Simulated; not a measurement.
Molecular dynamics on a 2×2×1 supercell (16 atoms) of CdO (wurtzite), relaxed with r2SCAN. Forces come from PBE: Langevin thermostat and barostat (NPT), 100 K, steps of 1 fs. Spin polarisation is off, nuclei are classical, and the run is far too short for thermal averages. The structure comes from a prototype and may be hypothetical.

```yaml
crystal:
  lattice:
    - [7.3001393015, 0.0, 0.0]
    - [-3.6500696508, 6.3221060863, 0.0]
    - [0.0, 0.0, 5.6349861386]
  atoms:
    - { symbol: Cd, position: [0.1666666667, 0.3333333333, -0.0094810995] }
    - { symbol: Cd, position: [0.3333333333, 0.1666666667, 0.4905189005] }
    - { symbol: O, position: [0.1666666667, 0.3333333333, 0.3844810995] }
    - { symbol: O, position: [0.3333333333, 0.1666666667, 0.8844810995] }
    - { symbol: Cd, position: [0.1666666667, 0.8333333333, -0.0094810995] }
    - { symbol: Cd, position: [0.3333333333, 0.6666666667, 0.4905189005] }
    - { symbol: O, position: [0.1666666667, 0.8333333333, 0.3844810995] }
    - { symbol: O, position: [0.3333333333, 0.6666666667, 0.8844810995] }
    - { symbol: Cd, position: [0.6666666667, 0.3333333333, -0.0094810995] }
    - { symbol: Cd, position: [0.8333333333, 0.1666666667, 0.4905189005] }
    - { symbol: O, position: [0.6666666667, 0.3333333333, 0.3844810995] }
    - { symbol: O, position: [0.8333333333, 0.1666666667, 0.8844810995] }
    - { symbol: Cd, position: [0.6666666667, 0.8333333333, -0.0094810995] }
    - { symbol: Cd, position: [0.8333333333, 0.6666666667, 0.4905189005] }
    - { symbol: O, position: [0.6666666667, 0.8333333333, 0.3844810995] }
    - { symbol: O, position: [0.8333333333, 0.6666666667, 0.8844810995] }
kpoints:
  mp_grid: { grid: [3, 3, 2] }
hamiltonian:
  xc: pbe
scf:
  occupations: { method: fermi_dirac, width: 0.02 }
md:
  ensemble: npt_langevin
  temperature: 100
  timestep: 1.0
  n_steps: 40
  initial_velocities: maxwell_boltzmann
  seed: 7685
```

Command: `dft run input.yaml --threads 4 --pin off --max-ram 3686MiB --backend cpu --events-out ev --progress --plain --runs-dir out`. It ended after 7.6 min on 4 threads of Arm Neoverse N1, with other jobs on the host; peak host memory 1.3 GiB.

```
step  t (fs)  T (K)  free energy F from step 0 (meV/atom)  kinetic energy (meV/atom)  pressure (GPa)  volume (Å³/atom)  largest force (eV/Å)
   0       0     94                                   0.0                       12.1            3.74             16.25                  0.01
   1       1     94                                  -0.1                       12.2            3.71             16.26                  0.05
   2       2    104                                  -0.3                       13.4            3.62             16.27                  0.11
   3       3    103                                  -0.5                       13.3            3.48             16.29                  0.17
   4       4     98                                  -0.8                       12.6            3.30             16.32                  0.22
   5       5     95                                  -1.1                       12.3            3.08             16.35                  0.28
   6       6     89                                  -1.5                       11.6            2.82             16.40                  0.33
   7       7     88                                  -1.9                       11.3            2.51             16.45                  0.37
   8       8     85                                  -2.3                       10.9            2.15             16.50                  0.41
   9       9     83                                  -2.6                       10.8            1.75             16.57                  0.46
  10      10     78                                  -2.7                       10.1            1.33             16.64                  0.50
  11      11     73                                  -2.7                        9.5            0.90             16.71                  0.54
  12      12     70                                  -2.5                        9.1            0.45             16.79                  0.58
  13      13     62                                  -2.0                        8.0            0.01             16.87                  0.61
  14      14     61                                  -1.4                        7.9           -0.41             16.95                  0.65
  15      15     52                                  -0.7                        6.8           -0.81             17.03                  0.67
  16      16     49                                   0.2                        6.3           -1.19             17.10                  0.70
  17      17     49                                   1.3                        6.4           -1.54             17.17                  0.72
  18      18     46                                   2.4                        6.0           -1.87             17.24                  0.73
  19      19     42                                   3.5                        5.5           -2.17             17.30                  0.74
  20      20     39                                   4.6                        5.0           -2.42             17.36                  0.75
  21      21     42                                   5.5                        5.5           -2.63             17.40                  0.76
  22      22     45                                   6.3                        5.8           -2.81             17.44                  0.76
  23      23     41                                   7.0                        5.3           -2.96             17.47                  0.76
  24      24     45                                   7.6                        5.8           -3.07             17.50                  0.76
  25      25     49                                   8.0                        6.4           -3.14             17.51                  0.75
  26      26     49                                   8.1                        6.4           -3.17             17.52                  0.74
  27      27     52                                   8.0                        6.7           -3.16             17.52                  0.72
  28      28     56                                   7.6                        7.2           -3.11             17.51                  0.70
  29      29     59                                   7.0                        7.6           -3.04             17.49                  0.67
  30      30     61                                   6.3                        7.9           -2.92             17.46                  0.64
  31      31     67                                   5.4                        8.6           -2.75             17.42                  0.60
  32      32     75                                   4.3                        9.7           -2.55             17.38                  0.57
  33      33     82                                   3.2                       10.6           -2.31             17.33                  0.53
  34      34     77                                   2.1                       10.0           -2.05             17.27                  0.48
  35      35     74                                   1.0                        9.6           -1.76             17.21                  0.47
  36      36     80                                   0.1                       10.3           -1.44             17.14                  0.49
  37      37     81                                  -0.6                       10.4           -1.11             17.08                  0.51
  38      38     79                                  -1.2                       10.2           -0.76             17.01                  0.54
```

The temperature starts at 94 K, is lowest at step 20 (39 K, 20 fs) and ends at 79 K. The thermostat hasn't had time to restore it. The atoms start on their lattice sites with kinetic energy alone, so much of it first passes into potential energy. The job's limit cut the run after 38 of 40 steps.

Positions (Å) and forces (eV/Å) at step 38:
```
cell (Å): 7.411 0.000 0.000; -3.706 6.418 0.000; 0.000 0.000 5.721
Cd   0.027   2.156  -0.021    -0.039  -0.241  -0.103
Cd   1.809   1.054   2.802     0.242  -0.027   0.024
O   -0.013   2.134   2.229    -0.130   0.072  -0.139
O    1.867   1.069   5.046     0.050   0.082   0.107
Cd  -1.866   5.345  -0.079     0.059   0.184   0.281
Cd   0.026   4.271   2.820    -0.372   0.025   0.055
O   -1.865   5.343   2.217     0.115  -0.091  -0.118
O   -0.040   4.258   5.078     0.262   0.129  -0.055
Cd   3.735   2.158  -0.094     0.016  -0.146   0.105
Cd   5.525   1.085   2.746    -0.129   0.011   0.277
O    3.644   2.183   2.187     0.203  -0.252  -0.066
O    5.612   1.022   5.050    -0.251   0.461  -0.107
Cd   1.828   5.360  -0.045    -0.074  -0.215   0.076
Cd   3.688   4.295   2.827     0.088   0.030   0.014
O    1.830   5.338   2.230     0.089   0.205  -0.182
O    3.697   4.315   5.096    -0.128  -0.230  -0.169
```
